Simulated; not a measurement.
The calculation used DFT PBE, scalar-relativistic, plane waves, PAW. Settings: cutoff 420 eV, Γ-centred meshes spaced at most about 0.3 Å⁻¹, and about 0.25 Å⁻¹ or finer for metals (2π included), Gaussian smearing. No spin polarisation in the final relaxations.

Each of these unrelaxed guesses is relaxed in cell and atoms within its symmetry. A guess keeps its type if space group and coordination stay and the shape of the cell changes little (axis ratios within about 15 %, angles within 6°); the volume may change.

1. LiTl2B

```
Li Tl B
1.0
     3.69052    0.00000    0.00000
     0.00000    3.69052    0.00000
     0.00000    0.00000    4.96557
Li Tl B
1 2 1
Cartesian
  1.8453 1.8453 0.0000
  0.0000 0.0000 0.0000
  1.8453 1.8453 2.4828
  0.0000 0.0000 2.4828
```

2. Be2BCl2

```
Be B Cl
1.0
     4.15129    0.00000    0.00000
    -2.07565    3.59513    0.00000
     0.00000    0.00000    6.73866
Be B Cl
2 1 2
Cartesian
  2.0756 1.1984 2.5091
  0.0000 2.3968 4.2296
  0.0000 0.0000 0.0000
  0.0000 2.3968 1.6295
  2.0756 1.1984 5.1091
```

Q: Which guesses survive the relaxation?

A: Guess 1 keeps its type.

```json
{"guess": "1", "kept": "yes", "start group": "P4/mmm", "end group": "P4/mmm", "V start (Å³/atom)": "16.9", "V end": "20.3", "b/a and c/a, end over start": "1.00, 1.06", "nearest neighbours start": "B 6, Li 6, Tl 6", "nearest neighbours end": "B 6, Li 6, Tl 6"}
{"guess": "2", "kept": "no", "start group": "P-3m1", "end group": "P-3m1", "V start (Å³/atom)": "20.1", "V end": "20.0", "b/a and c/a, end over start": "1.00, 2.65", "nearest neighbours start": "B 6, Be 4, Cl 7", "nearest neighbours end": "B 6, Be 3, Cl 3"}
```

Neighbours count within 15 % of an atom's shortest distance; end groups are read at 0.02 Å (0.05 Å in metals).

No dispersion correction is applied, so the spacing and binding between layers, chains or molecules are poorly described (Be2BCl2 P-3m1). Spin–orbit coupling, which can matter for Tl, is left out. In Be2BCl2 P-3m1 an odd number of electrons in the primitive cell allows no gap without spin; a larger cell or a magnetic state could open one. A magnetic state wasn't ruled out in cells without spin, among them Be2BCl2 P-3m1. Cells relaxed within their symmetry can be saddle points.

Cost: of two of the runs behind this (PBE cell relaxation; inputs of 4 to 5 atoms), the shorter took 51 s of wall time and the longer 78 s, on one thread of Arm Neoverse V1 or Arm Neoverse V2. Launch command: `dft run input.yaml --threads 1 --pin off --max-ram 2048MiB --backend cpu --events-out ev --progress --plain --runs-dir out`. The hosts were shared, so the times are rough. The program was a development build.
